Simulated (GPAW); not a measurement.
# NbW (Fm-3m) in GPAW: notebook, part 2 of 2

GPAW 26.7.0.

**3. Relaxation of cell and atoms, RPBE**

The input, run.py:

```python
from ase.filters import FrechetCellFilter
from ase.io import read, write
from ase.optimize import BFGS
from gpaw import GPAW, PW

atoms = read('POSCAR')

calc = GPAW(mode=PW(600),
            xc='RPBE',
            kpts={'size': (6, 6, 6), 'gamma': True},
            occupations={'name': 'fermi-dirac', 'width': 0.05},
            nbands=26,
            convergence={'density': 1e-05, 'energy': 1e-05},
            maxiter=150,
            txt='gpaw.txt')
atoms.calc = calc
opt = BFGS(FrechetCellFilter(atoms), trajectory='relax.traj', logfile='-')
done = opt.run(fmax=0.02, steps=60)
calc.write('gs.gpw')
write('result.traj', atoms)
print('Converged:', done)
print('Cell:', atoms.cell.cellpar().round(4))
print('Volume:', round(atoms.get_volume(), 4))
print(atoms.get_scaled_positions().round(5))
```

The input, POSCAR:

```
NbW
1.0
    0.0000000000      2.6793400000      2.6793400000
    2.6793400000      0.0000000000      2.6793400000
    2.6793400000      2.6793400000      0.0000000000
Nb W
1 1
Direct
    0.0000000000      0.0000000000      0.0000000000
    0.5000000000      0.5000000000      0.5000000000
```

Potentials or basis: the program's PAW data sets (release 1.2.1) made for this functional, pw.

Run with:

```
OMP_NUM_THREADS=1 python run.py
```

Hardware: 1 thread of Arm Neoverse V2, shared host.

The run converged. Its results:

```yaml
Free_energy: -18.4871 eV
Relaxed_volume: 19.53 Å³/atom
Relaxed_cell: a = 3.809 Å, b = 3.809 Å, c = 3.809 Å, α = 60.00°, β = 60.00°, γ = 60.00°
Space_group_after_relaxing_to_0.05_Å: Fm-3m (No. 225)
Energy_gained_by_relaxing: 2.2 meV/atom
Ionic_steps: 3
Pressure_after_relaxing: 0.0 GPa
Band_gap_on_the_k_mesh: none (metal or under the smearing width)
```

The path:
```tsv
step	energy change (eV)	largest force (eV/Å)	pressure (GPa)	volume (Å³)
1	0.0000	0.0000	2.45	38.47
2	-0.0029	0.0000	1.44	38.71
3	-0.0045	0.0000	0.01	39.07
```

Final structure:
```cif
data_structure
_symmetry_space_group_name_H-M 'P 1'
_symmetry_Int_Tables_number 1
_cell_length_a 3.8088
_cell_length_b 3.8088
_cell_length_c 3.8088
_cell_angle_alpha 60.000
_cell_angle_beta 60.000
_cell_angle_gamma 60.000
_cell_volume 39.07
loop_
_atom_site_label
_atom_site_type_symbol
_atom_site_fract_x
_atom_site_fract_y
_atom_site_fract_z
_atom_site_occupancy
Nb1 Nb 0.00000 0.00000 0.00000 1
W1 W 0.50000 0.50000 0.50000 1
```

Levels at points of the mesh, in eV from the Fermi level:
```tsv
k point	band 12	band 13	band 14	band 15	band 16	band 17
(0.00, 0.00, 0.00)	-2.91	-2.91	-2.91	4.92	4.92	4.92
(0.50, 0.50, 0.00)	-1.69	0.03	1.40	1.40	2.35	2.35
(0.50, 0.50, 0.50)	-0.51	-0.22	-0.22	1.07	1.07	1.67
```

Caveat: the real-space grid changes only in steps as the cell moves.

**4. Relaxation of cell and atoms, SCAN**

Changes to run.py since step 3:

```diff
@@ -8,3 +8,3 @@
 calc = GPAW(mode=PW(600),
-            xc='RPBE',
+            xc='MGGA_X_SCAN+MGGA_C_SCAN',
             kpts={'size': (6, 6, 6), 'gamma': True},
```

POSCAR is that of step 3.

Potentials or basis: GPAW PAW data sets (gpaw-data 1.2.1), pw.

Run with:

```
OMP_NUM_THREADS=1 python run.py
```

The run converged. Its results:

- Free energy: -74.4311 eV
- Relaxed volume: 18.70 Å³/atom
- Relaxed cell: a = 3.754 Å, b = 3.754 Å, c = 3.754 Å, α = 60.00°, β = 60.00°, γ = 60.00°
- Space group after relaxing (to 0.05 Å): Fm-3m (No. 225)
- Energy gained by relaxing: 7.0 meV/atom
- Ionic steps: 3
- Pressure after relaxing: 0.0 GPa
- Band gap on the k mesh: none (metal or under the smearing width)

The path:
```
step  energy change (eV)  largest force (eV/Å)  pressure (GPa)  volume (Å³)
   1              0.0000                0.0000           -4.60        38.47
   2             -0.0097                0.0000           -2.69        38.02
   3             -0.0140                0.0000            0.04        37.41
```

Final structure:
```
Nb W
1.0
     0.00000    2.65443    2.65443
     2.65443    0.00000    2.65443
     2.65443    2.65443    0.00000
Nb W
1 1
Direct
  0.00000 0.00000 0.00000
  0.50000 0.50000 0.50000
```

Levels at points of the mesh, in eV from the Fermi level:
| k point | band 12 | band 13 | band 14 | band 15 | band 16 | band 17 |
| --- | --- | --- | --- | --- | --- | --- |
| (0.00, 0.00, 0.00) | -3.21 | -3.21 | -3.21 | 5.66 | 5.66 | 5.66 |
| (0.50, 0.50, 0.00) | -1.92 | -0.04 | 1.60 | 1.60 | 2.77 | 2.77 |
| (0.50, 0.50, 0.50) | -0.58 | -0.26 | -0.26 | 1.18 | 1.18 | 1.92 |

Caveat: the real-space grid changes only in steps as the cell moves; the PAW data sets were made with another functional, which shifts forces and pressure a little. The run has no spin-orbit coupling, so splittings on W are missing.

**5. Relaxation of cell and atoms, AM05**

Changes to run.py since step 4:

```diff
@@ -3,3 +3,5 @@
 from ase.optimize import BFGS
-from gpaw import GPAW, PW
+from gpaw import GPAW, PW, setup_paths
+
+setup_paths.insert(0, '.')
 
@@ -8,3 +10,3 @@
 calc = GPAW(mode=PW(600),
-            xc='MGGA_X_SCAN+MGGA_C_SCAN',
+            xc='AM05',
             kpts={'size': (6, 6, 6), 'gamma': True},
```

POSCAR is that of step 4.

Potentials or basis: PAW data sets generated in the run's folder for this functional, pw.

Run with:

```
gpaw-setup -f AM05 Nb W
OMP_NUM_THREADS=1 python run.py
```

The run converged. Its results:

| Item | Value |
| --- | --- |
| Free energy | -20.4759 eV |
| Relaxed volume | 18.37 Å³/atom |
| Relaxed cell | a = 3.731 Å, b = 3.731 Å, c = 3.731 Å, α = 60.00°, β = 60.00°, γ = 60.00° |
| Space group after relaxing (to 0.05 Å) | Fm-3m (No. 225) |
| Energy gained by relaxing | 21.8 meV/atom |
| Ionic steps | 4 |
| Pressure after relaxing | 0.0 GPa |
| Band gap on the k mesh | none (metal or under the smearing width) |

Step by step:
```tsv
step	energy change (eV)	largest force (eV/Å)	pressure (GPa)	volume (Å³)
1	0.0000	0.0000	-7.40	38.47
2	-0.0277	0.0000	-4.53	37.74
3	-0.0437	0.0000	0.26	36.68
4	-0.0436	0.0000	-0.01	36.74
```

Final structure:
```cif
data_structure
_symmetry_space_group_name_H-M 'P 1'
_symmetry_Int_Tables_number 1
_cell_length_a 3.7314
_cell_length_b 3.7314
_cell_length_c 3.7314
_cell_angle_alpha 60.000
_cell_angle_beta 60.000
_cell_angle_gamma 60.000
_cell_volume 36.74
loop_
_atom_site_label
_atom_site_type_symbol
_atom_site_fract_x
_atom_site_fract_y
_atom_site_fract_z
_atom_site_occupancy
Nb1 Nb 0.00000 0.00000 0.00000 1
W1 W 0.50000 0.50000 0.50000 1
```

Levels at points of the mesh, in eV from the Fermi level:
```tsv
k point	band 12	band 13	band 14	band 15	band 16	band 17
(0.00, 0.00, 0.00)	-3.24	-3.24	-3.24	5.31	5.31	5.31
(0.50, 0.50, 0.00)	-1.75	0.08	1.43	1.43	2.48	2.48
(0.50, 0.50, 0.50)	-0.55	-0.22	-0.22	1.12	1.12	1.77
```

Caveat: the real-space grid changes only in steps as the cell moves. Spin-orbit coupling is left out, which matters for the levels of W.

**6. Relaxation of cell and atoms, BLYP**

The input, run.py:

```python
from ase import Atoms
from ase.filters import FrechetCellFilter
from ase.io import write
from ase.optimize import BFGS
from gpaw import GPAW, PW, setup_paths

setup_paths.insert(0, '.')

atoms = Atoms(['Nb', 'W'],
              cell=[[0.0, 2.67934, 2.67934],
                    [2.67934, 0.0, 2.67934],
                    [2.67934, 2.67934, 0.0]],
              scaled_positions=[[0.0, 0.0, 0.0],
                                [0.5, 0.5, 0.5]],
              pbc=True)

calc = GPAW(mode=PW(600),
            xc='BLYP',
            kpts={'size': (9, 9, 9), 'gamma': True},
            occupations={'name': 'fermi-dirac', 'width': 0.05},
            nbands=26,
            convergence={'density': 1e-05, 'forces': 0.0001},
            eigensolver='davidson',
            maxiter=150,
            txt='gpaw.txt')
atoms.calc = calc
opt = BFGS(FrechetCellFilter(atoms), trajectory='relax.traj', logfile='-')
done = opt.run(fmax=0.02, steps=60)
calc.write('gs.gpw')
write('result.traj', atoms)
print('Converged:', done)
print('Cell:', atoms.cell.cellpar().round(4))
print('Volume:', round(atoms.get_volume(), 4))
print(atoms.get_scaled_positions().round(5))
```

Potentials or basis: PAW data sets generated in the run's folder for this functional, pw.

Run with:

```
gpaw-setup -f BLYP Nb W
OMP_NUM_THREADS=1 python run.py
```

The run converged. Its results:

- Free energy: -17.0608 eV
- Relaxed volume: 19.95 Å³/atom
- Relaxed cell: a = 3.836 Å, b = 3.836 Å, c = 3.836 Å, α = 60.00°, β = 60.00°, γ = 60.00°
- Space group after relaxing (to 0.05 Å): Fm-3m (No. 225)
- Energy gained by relaxing: 13.7 meV/atom
- Ionic steps: 3
- Pressure after relaxing: 0.1 GPa
- Band gap on the k mesh: none (metal or under the smearing width)

The path:
| step | energy change (eV) | largest force (eV/Å) | pressure (GPa) | volume (Å³) |
| --- | --- | --- | --- | --- |
| 1 | 0.0000 | 0.0000 | 6.19 | 38.47 |
| 2 | -0.0185 | 0.0000 | 3.44 | 39.09 |
| 3 | -0.0274 | 0.0000 | 0.13 | 39.90 |

Final structure:
```
Nb W
1.0
     0.00000    2.71220    2.71220
     2.71220    0.00000    2.71220
     2.71220    2.71220    0.00000
Nb W
1 1
Cartesian
  0.0000 0.0000 0.0000
  2.7122 2.7122 2.7122
```

Levels at points of the mesh, in eV from the Fermi level:
```csv
k point,band 11,band 12,band 13,band 14,band 15,band 16,band 17,band 18
"(0.00, 0.00, 0.00)",-3.31,-2.86,-2.86,-2.86,4.66,4.66,4.66,7.15
```

Caveat: the real-space grid changes only in steps as the cell moves. The run has no spin-orbit coupling, so splittings on W are missing.

**7. Overview**

```csv
level,potentials or basis,k mesh,eigensolver,convergence,gap on the mesh (eV),pressure (GPa),relaxed volume (Å³/atom)
PW91,"PAW data sets generated in the run's folder for this functional, pw",6 × 6 × 6,-,-,none,0.0,19.16
RPBE,"the program's PAW data sets (release 1.2.1) made for this functional, pw",6 × 6 × 6,-,-,none,0.0,19.53
SCAN,"GPAW PAW data sets (gpaw-data 1.2.1), pw",6 × 6 × 6,-,-,none,0.0,18.70
AM05,"PAW data sets generated in the run's folder for this functional, pw",6 × 6 × 6,-,-,none,0.0,18.37
BLYP,"PAW data sets generated in the run's folder for this functional, pw",9 × 9 × 9,davidson,density=1e-05 forces=0.0001,none,0.1,19.95
```

Alike in all rows: task relaxation of cell and atoms; no spin polarisation; cell relaxed; cutoff (eV) 600; smearing fermi-dirac 0.05 eV.

Caveats: the real-space grid changes only in steps as the cell moves; the PAW data sets were made with another functional, which shifts forces and pressure a little (some runs).

Total energies depend on the potentials used, so only differences within one code and one set of settings carry meaning.
